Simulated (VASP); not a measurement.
From VASP inputs to the unnamed code: CsI (rocksalt)

INCAR

```
LASPH = .TRUE.
PREC = Accurate
IBRION = -1
ALGO = Normal
ISMEAR = 0
NBANDS = 15
NELM = 120
EDIFF = 1E-7
METAGGA = R2SCAN
ISIF = 2
LREAL = .FALSE.
ENCUT = 520
NSW = 0
SIGMA = 0.01
LCHARG = .FALSE.
LWAVE = .FALSE.
```

KPOINTS

```
KPOINTS created by Atomic Simulation Environment
0
Gamma
6 6 6
0 0 0
```

KPOINTS_OPT

```
special points
6
Reciprocal
0.0000000000 0.0000000000 0.0000000000 1
0.5000000000 0.0000000000 0.5000000000 1
0.6250000000 0.2500000000 0.6250000000 1
0.3750000000 0.3750000000 0.7500000000 1
0.5000000000 0.5000000000 0.5000000000 1
0.5000000000 0.2500000000 0.7500000000 1
```

POSCAR

```
Cs I
 1.0000000000000000
     0.0000000000000000    3.8932108014808100    3.8932108014808100
     3.8932108014808100   -0.0000000000000000    3.8932108014808100
     3.8932108014808100    3.8932108014808100   -0.0000000000000000
 Cs  I
   1   1
Cartesian
 -0.0000000000000000 -0.0000000000000000 -0.0000000000000000
  3.8932108014808100  3.8932108014808100  3.8932108014808100
```

VASP ran with the recommended PBE PAW datasets (16 valence electrons in the cell).

Translate these files to an unnamed-code input.



```yaml
crystal:
  lattice:
    - [0.0, 3.8932108015, 3.8932108015]
    - [3.8932108015, 0.0, 3.8932108015]
    - [3.8932108015, 3.8932108015, 0.0]
  atoms:
    - { symbol: Cs, position: [0.0, 0.0, 0.0] }
    - { symbol: I, position: [0.5, 0.5, 0.5] }
kpoints:
  mp_grid: { grid: [6, 6, 6] }
  band_path:
    path:
      - [0.0, 0.0, 0.0]
      - [0.5, 0.0, 0.5]
      - [0.625, 0.25, 0.625]
      - [0.375, 0.375, 0.75]
      - [0.5, 0.5, 0.5]
      - [0.5, 0.25, 0.75]
    npoints: 1
hamiltonian:
  xc: r2scan
scf:
  occupations: { method: fixed }
  n_extra_bands: 4
output:
  forces: true
  stress: true
  eigenvalues: true
```

Other inputs would serve too.

```
                              VASP  unnamed
gap between bands v and c  4.46 eV  4.48 eV
         least direct gap  4.46 eV  4.48 eV
                 pressure  0.0 GPa  0.0 GPa
```

The two codes use different PAW datasets and cutoffs. VASP's cell holds 16 valence electrons and the unnamed code's 26. The unnamed code's stress includes a Pulay correction; VASP's doesn't.

Time and hardware: the r2SCAN single point behind this (2 atoms in its input) took 2.1 min of wall time on one MPI rank of Intel Xeon Platinum 8488C. The command was `mpirun -np 1 vasp_std`. The host was shared with other jobs, which can slow a run.
